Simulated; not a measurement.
Method: DFT PBE, scalar-relativistic, plane waves, PAW. All cells share a 420 eV cutoff and Γ-centred k meshes spaced about 0.3 Å⁻¹ or finer (0.25 for metals, 2π included). No spin polarisation.

Temperature and zero-point effects are left out.

Two relaxed structures of SnGeSe3:

A.

```xyz
5
Lattice="3.7572 0.0000 0.0000 0.0000 3.5777 6.3809 0.0000 -3.5777 6.3809" Properties=species:S:1:pos:R:3 pbc="T T T"
Sn    0.0000    0.0000   10.5658
Ge    1.8786    0.0000    4.1250
Se    0.0000    0.0000    5.6753
Se    1.8786   -1.6474    9.1127
Se    1.8786    1.6474    9.1127
```

B.

```xyz
5
Lattice="1.9539 1.1281 10.2124 -1.9539 1.1281 10.2124 0.0000 -2.2561 10.2124" Properties=species:S:1:pos:R:3 pbc="T T T"
Sn    0.0000    0.0000   18.5899
Ge    0.0000    0.0000   12.1847
Se    0.0000    0.0000    6.8120
Se    0.0000    0.0000   23.7278
Se    0.0000    0.0000   30.4437
```

Problem. Which would you expect to be lower, and how large is the difference?

Solution. A is lower, by 9 meV/atom. A has space group Amm2 (No. 38), 34.3 Å³/atom and a gap of 0.43 eV on its mesh; B has Sn and Ge ordered on tetradymite sites, space group R3m (No. 160), 27.0 Å³/atom and no gap. Counting Se atoms around Ge and Sn (those within 1.25 times the shortest such distance or 1.15 times the sum of covalent radii; a plus sign parts nearer from farther groups), A has Sn 4, Ge 4 and B has Sn 6, Ge 3+3. Both come from trial cells of a structure search.

The k mesh leaves some 4 meV/atom of noise in the energy of each metallic cell. Weakly bound directions are ill-defined at this level, which has no dispersion term (Amm2, R3m), and this can change margins and order among such cells. Kohn–Sham gaps at this level usually fall short of measured ones. The zero gap of R3m may come from the functional, which often closes small gaps. With atoms moved at random, A came back. B had no clear such test and can be a saddle point.

Timing: of two of the runs behind this (PBE cell relaxation; inputs of 5 atoms), the shorter needed 4.5 min of wall time and the longer 8.6 min, on one thread of Intel Xeon Platinum 8259CL (Skylake/Cascade Lake). Launch command: `dft run input.yaml --threads 1 --pin off --max-ram 2560MiB --backend cpu --events-out ev --progress --plain --runs-dir out`. The hosts were shared, and the program was a development build.
